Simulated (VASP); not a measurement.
**LaP in VASP: one cell, several levels of theory**

LaP built on the rocksalt prototype, under +4.1 % biaxial strain in x and y, z held is computed at one geometry. Runs: PBE, r2SCAN. The results are then set beside those of the unnamed code for the same cell.

Program: VASP 6.6.1. PAW datasets, plane waves. (Simulation; spin polarisation is off.)

## 1. The structure to begin with

The cell comes from an earlier relaxation with r2SCAN in another program, then strained, with the atoms relaxed again.

It is tetragonal, I4/mmm (No. 139); conventional cell a = 4.472 Å, c = 6.075 Å, 30.37 Å³ an atom. La has 6 P at 3.04–3.16 Å; P has 6 La at 3.04–3.16 Å.

Coordinates:

```cif
data_structure
_symmetry_space_group_name_H-M 'P 1'
_symmetry_Int_Tables_number 1
_cell_length_a 4.3848
_cell_length_b 4.3848
_cell_length_c 4.4721
_cell_angle_alpha 59.339
_cell_angle_beta 59.339
_cell_angle_gamma 61.323
_cell_volume 60.75
loop_
_atom_site_label
_atom_site_type_symbol
_atom_site_fract_x
_atom_site_fract_y
_atom_site_fract_z
_atom_site_occupancy
La1 La 0.00000 0.00000 0.00000 1
P1 P 0.50000 0.50000 0.50000 1
```

## 2. PBE

INCAR reads:

```
ENCUT = 520.000000
SIGMA = 0.020000
EDIFF = 1.00e-07
GGA = PE
PREC = Accurate
IBRION = -1
ISIF = 2
ISMEAR = -1
NBANDS = 15
NELM = 120
NSW = 0
LASPH = .TRUE.
LCHARG = .TRUE.
LELF = .TRUE.
LWAVE = .FALSE.
LREAL = .FALSE.
```

KPOINTS reads:

```
KPOINTS created by Atomic Simulation Environment
0
Gamma
8 8 8
0 0 0
```

KPOINTS_OPT reads:

```
special points
6
Reciprocal
0.0000000000 0.0000000000 0.0000000000 1
0.5000000000 0.0000000000 0.5000000000 1
0.6250000000 0.2500000000 0.6250000000 1
0.3750000000 0.3750000000 0.7500000000 1
0.5000000000 0.5000000000 0.5000000000 1
0.5000000000 0.2500000000 0.7500000000 1
```

POSCAR reads:

```
La P
 1.0000000000000000
     0.0000000000000000    3.1622830549000001    3.0374441022999998
     3.1622830549000001    0.0000000000000000    3.0374441022999998
     3.1622830549000001    3.1622830549000001    0.0000000000000000
 La  P
   1   1
Cartesian
  0.0000000000000000  0.0000000000000000  0.0000000000000000
  3.1622830549000001  3.1622830549000001  3.0374441022999989
```

Potentials: the recommended PBE PAW datasets, 16 valence electrons in the neutral cell.

Started as:

```sh
$ mpirun -np 1 vasp_std
```

Standard output, without the iteration lines:

```text
POSCAR found type information on POSCAR LaP
 POSCAR found :  2 types and       2 ions
 LDA part: xc-table for (Slater+PW92), standard interpolation
 POSCAR, INCAR and KPOINTS ok, starting setup
 FFT: planning ... GRIDC
 FFT: planning ... GRID_SOFT
 FFT: planning ... GRID
 WAVECAR not read
 entering main loop
 Start KPOINTS_OPT (optional k-point list driver)
k-point batch [1-6\6]
```

OSZICAR:

```text
N       E                     dE             d eps       ncg     rms          rms(c)
DAV:   1     0.131054166979E+03    0.13105E+03   -0.57020E+03  1778   0.133E+03
DAV:   2    -0.112112297552E+00   -0.13117E+03   -0.11820E+03  2315   0.194E+02
DAV:   3    -0.130647734682E+02   -0.12953E+02   -0.12633E+02  2543   0.993E+01
DAV:   4    -0.136905332544E+02   -0.62576E+00   -0.62331E+00  3230   0.165E+01
DAV:   5    -0.137063046186E+02   -0.15771E-01   -0.15765E-01  2343   0.251E+00    0.394E+00
DAV:   6    -0.133134089163E+02    0.39290E+00   -0.18408E+00  3091   0.579E+00    0.270E+00
DAV:   7    -0.133195704799E+02   -0.61616E-02   -0.10753E-01  2982   0.215E+00    0.133E+00
DAV:   8    -0.133308654117E+02   -0.11295E-01   -0.33340E-02  2673   0.181E+00    0.294E-01
DAV:   9    -0.133313756977E+02   -0.51029E-03   -0.58597E-03  3288   0.946E-01    0.217E-01
DAV:  10    -0.133313311172E+02    0.44580E-04   -0.22301E-04  2904   0.123E-01    0.822E-02
DAV:  11    -0.133313137837E+02    0.17334E-04   -0.30175E-04  3192   0.111E-01    0.300E-02
DAV:  12    -0.133313111203E+02    0.26635E-05   -0.21273E-05  2960   0.251E-02    0.599E-03
DAV:  13    -0.133313114189E+02   -0.29863E-06   -0.28563E-06  3413   0.121E-02    0.193E-03
DAV:  14    -0.133313115885E+02   -0.16966E-06   -0.45637E-07  2264   0.361E-03    0.676E-04
DAV:  15    -0.133313116221E+02   -0.33559E-07   -0.23625E-08  1053   0.182E-03
   1 F= -.13331312E+02 E0= -.13331211E+02  d E =-.201088E-03
       N       E                     dE             ncg
DAV:   1     0.175630899098E+04   -0.23727E+04      180
DAV:   2     0.100444621348E+04   -0.75186E+03      242
DAV:   3     0.930056795299E+03   -0.74389E+02      263
DAV:   4     0.926944261855E+03   -0.31125E+01      339
DAV:   5     0.926873194502E+03   -0.71067E-01      223
DAV:   6     0.926865698963E+03   -0.74955E-02      339
DAV:   7     0.926865555472E+03   -0.14349E-03      215
DAV:   8     0.926865538909E+03   -0.16563E-04      346
DAV:   9     0.926865538536E+03   -0.37303E-06      201
DAV:  10     0.926865538502E+03   -0.34144E-07      199
```

The lines after F= are the extra pass for the points of KPOINTS_OPT, at fixed density; their E is not a total energy.

OUTCAR, selected sections:

```text
k-points           NKPTS =     59   k-points in BZ     NKDIM =     59   number of bands    NBANDS=     15

   NELECT =      16.0000    total number of electrons

   dimension x,y,z NGX =    36 NGY =   36 NGZ =   36
   dimension x,y,z NGXF=    72 NGYF=   72 NGZF=   72

  energy-cutoff  :      520.00
  volume of cell :       60.75
      direct lattice vectors                 reciprocal lattice vectors
     0.000000000  3.162283055  3.037444102    -0.158113613  0.158113613  0.164612083
     3.162283055  0.000000000  3.037444102     0.158113613 -0.158113613  0.164612083
     3.162283055  3.162283055  0.000000000     0.158113613  0.158113613 -0.164612083

 k-points in reciprocal lattice and weights: KPOINTS created by Atomic Simulation Env
   0.00000000  0.00000000  0.00000000       0.002
   0.12500000 -0.00000000  0.00000000       0.016
   0.25000000 -0.00000000  0.00000000       0.016
   0.37500000  0.00000000  0.00000000       0.016
   0.50000000 -0.00000000  0.00000000       0.008
   0.12500000  0.12500000  0.00000000       0.004
   0.25000000  0.12500000  0.00000000       0.016
   0.37500000  0.12500000  0.00000000       0.016
[... 51 more k-points ...]

 E-fermi :   5.6706

 k-point     1 :       0.0000    0.0000    0.0000
  band No.  band energies     occupation
      1     -26.6143      2.00000
      2     -10.1383      2.00000
      3     -10.1383      2.00000
      4     -10.1321      2.00000
      5      -3.3962      2.00000
      6       5.5983      1.94769
      7       5.5983      1.94769
      8       5.6953      0.45125
      9       7.2525      0.00000
     10       7.2525      0.00000
     11       7.5465      0.00000
     12       7.8830      0.00000
     13       7.9660      0.00000
     14       8.0388      0.00000
     15       8.2903      0.00000

 k-point     2 :       0.1250   -0.0000    0.0000
  band No.  band energies     occupation
      1     -26.6102      2.00000
      2     -10.2069      2.00000
      3     -10.1455      2.00000
      4     -10.1378      2.00000
      5      -3.2404      2.00000
      6       4.9947      2.00000
      7       5.2373      2.00000
      8       5.3008      2.00000
      9       7.2850      0.00000
     10       7.4359      0.00000
     11       7.6083      0.00000
     12       8.0503      0.00000
     13       8.0810      0.00000
     14       8.1440      0.00000
     15       8.2970      0.00000

 k-point     3 :       0.2500   -0.0000    0.0000
  band No.  band energies     occupation
      1     -26.6002      2.00000
      2     -10.3698      2.00000
      3     -10.1627      2.00000
      4     -10.1462      2.00000
      5      -2.8536      2.00000
      6       3.9293      2.00000
      7       4.6494      2.00000
      8       4.6794      2.00000
      9       7.3843      0.00000
     10       7.7688      0.00000
     11       7.8376      0.00000
     12       8.1484      0.00000
     13       8.1872      0.00000
     14       8.1928      0.00000
     15       8.3011      0.00000

 k-point     4 :       0.3750    0.0000    0.0000
  band No.  band energies     occupation
      1     -26.5902      2.00000
      2     -10.5225      2.00000
      3     -10.1797      2.00000
      4     -10.1544      2.00000
      5      -2.4400      2.00000
      6       3.0817      2.00000
      7       4.2292      2.00000
      8       4.2322      2.00000
      9       7.6364      0.00000
     10       7.9403      0.00000
     11       7.9599      0.00000
     12       8.1718      0.00000
     13       8.1997      0.00000
     14       8.2417      0.00000
     15       8.3048      0.00000

 k-point     5 :       0.5000   -0.0000    0.0000
  band No.  band energies     occupation
      1     -26.5860      2.00000
      2     -10.5831      2.00000
      3     -10.1867      2.00000
      4     -10.1578      2.00000
      5      -2.2556      2.00000
      6       2.7547      2.00000
      7       4.0748      2.00000
      8       4.0818      2.00000
      9       7.7850      0.00000
     10       7.9780      0.00000
     11       7.9882      0.00000
     12       8.1780      0.00000
     13       8.2021      0.00000
     14       8.2540      0.00000
     15       8.3063      0.00000

 k-point     6 :       0.1250    0.1250    0.0000
  band No.  band energies     occupation
      1     -26.6083      2.00000
      2     -10.2066      2.00000
      3     -10.1601      2.00000
      4     -10.1601      2.00000
      5      -3.1677      2.00000
      6       4.5918      2.00000
      7       5.3745      2.00000
      8       5.3745      2.00000
      9       7.0526      0.00000
     10       7.6835      0.00000
     11       7.6835      0.00000
     12       7.9941      0.00000
     13       8.0617      0.00000
     14       8.0880      0.00000
     15       8.3440      0.00000

 k-point     7 :       0.2500    0.1250    0.0000
  band No.  band energies     occupation
      1     -26.5999      2.00000
      2     -10.3313      2.00000
      3     -10.1827      2.00000
      4     -10.1659      2.00000
      5      -2.8879      2.00000
      6       3.8947      2.00000
      7       4.8847      2.00000
      8       5.0155      2.00000
      9       6.9677      0.00000
     10       7.8757      0.00000
     11       7.9106      0.00000
     12       8.0819      0.00000
     13       8.1268      0.00000
     14       8.1844      0.00000
     15       8.3244      0.00000

 k-point     8 :       0.3750    0.1250    0.0000
  band No.  band energies     occupation
      1     -26.5900      2.00000
      2     -10.4757      2.00000
      3     -10.1998      2.00000
      4     -10.1770      2.00000
      5      -2.5593      2.00000
      6       3.3271      2.00000
      7       4.3360      2.00000
      8       4.5420      2.00000
      9       7.2535      0.00000
     10       7.9676      0.00000
     11       7.9937      0.00000
     12       8.1478      0.00000
     13       8.1696      0.00000
     14       8.2356      0.00000
     15       8.3024      0.00000

[... the tables of k-points 9 to 59 left out ...]

  Total       -2.4750227     -2.4750227     -1.1283144      0.0000000      0.0000000      0.0000000
  in kB      -65.2754697    -65.2754697    -29.7578090      0.0000000      0.0000000      0.0000000
  external PRESSURE =     -53.4362495 kB  Pullay stress =       0.0000000 kB

 POSITION                                       TOTAL-FORCE (eV/Angst)
 -----------------------------------------------------------------------------------
      0.00000      0.00000      0.00000        -0.000000      0.000000     -0.000000
      3.16228      3.16228      3.03744         0.000000      0.000000      0.000000
 -----------------------------------------------------------------------------------
    total drift:                                0.000000      0.000000      0.000000

  FREE ENERGIE OF THE ION-ELECTRON SYSTEM (eV)
  ---------------------------------------------------
  free  energy   TOTEN  =       -13.3313116221 eV

  energy  without entropy=      -13.3311105339  energy(sigma->0) =      -13.33121108
```

Hardware: 1 MPI rank of Intel Xeon 6975P-C, shared host.

The levels at the points of KPOINTS_OPT are read from vasprun.xml.

Near the gap, in eV above the top of the last filled band v; c is the band after it:

| point | v−1 | v | c | c+1 |
| --- | --- | --- | --- | --- |
| Γ | -0.10 | 0.00 | 1.56 | 1.56 |
| X | -0.37 | -0.25 | 0.00 | 2.38 |
| U | -1.30 | -1.00 | 1.27 | 2.32 |
| K | -1.04 | -1.00 | 1.21 | 2.30 |
| L | -1.62 | -1.61 | 2.09 | 2.28 |
| W | -1.21 | -1.00 | 1.85 | 1.88 |

At the PBE level the bands overlap by 0.01 eV: a metal or semimetal. The pressure is -5.34 GPa; the forces vanish within 0.01 eV/Å.

The maps below are laid out on this run's own conventional cell (a, b, c = 4.472, 4.472, 6.075 Å).

Density in a lattice plane of the grid's cell (edges 4.47 and 6.07 Å, at 0.000 of the third edge), which holds La and P.

Ten even steps from ' ' (-0.40 e/Å³) to '@' (1.66 e/Å³):
```
++##@@%%++--::::::::::::::--++%%@@##
@@@@%%**--::::::::::::::::::--**%%@@
##**++--::::::::::::::::::::::--++**
------::::::::::::::::::::::::::----
--::::::::::::::::::::::::::::::::::
------::::::::::::::::::::::::::----
====----::::::::::::::::::::::----==
++++++==--::::::::::::::::::--==++++
::--++==----::::::::::::::----==++--
  ..==++==--::::::::::::::--==++==..
::--++==----::::::::::::::----==++--
++++++==--::::::::::::::::::--==++++
====----::::::::::::::::::::::----==
------::::::::::::::::::::::::::----
--::::::::::::::::::::::::::::::::::
------::::::::::::::::::::::::::----
##**++--::::::::::::::::::::::--++**
@@@@%%**--::::::::::::::::::--**%%@@
++##@@%%++--::::::::::::::--++%%@@##
  ==@@@@++--::::::::::::::--++@@@@==
```
Columns run along the first of these edges and rows up along the second, over one cell in 18 and 20 even steps from the bottom left corner. Atoms in the plane (fractional): La at (0.00, 0.00), P at (0.00, 0.50).

ELF in the same plane.

Ten even steps from '0' (0.03) to '9' (0.87):
```
679983000000038997
999961000000016999
998520000000002589
443100000000000134
222211000000011222
777664310001346677
999987521012578999
889998631013689998
458998741014789985
137999741014799973
458998741014789985
889998631013689998
999987521012578999
777664310001346677
222211000000011222
443100000000000134
998520000000002589
999961000000016999
679983000000038997
258994000000049985
```
Columns run along the first of these edges and rows up along the second, over one cell in 18 and 20 even steps from the bottom left corner. Atoms in the plane (fractional): La at (0.00, 0.00), P at (0.00, 0.50).

Both are smooth fields of the valence electrons: close to the nuclei they are not physical.

The highest ELF values outside the cores: 0.85 in the shell around P, 1.0 Å from P.

[end of part 1 of 2]

Wall time of the runs with 2 atoms in the input: PBE single point, 31 s; r2SCAN single point, 2.9 min. They ran on one MPI rank of Intel Xeon 6975P-C. Each time covers all that its run computed. The machines were shared, so the times are rough.
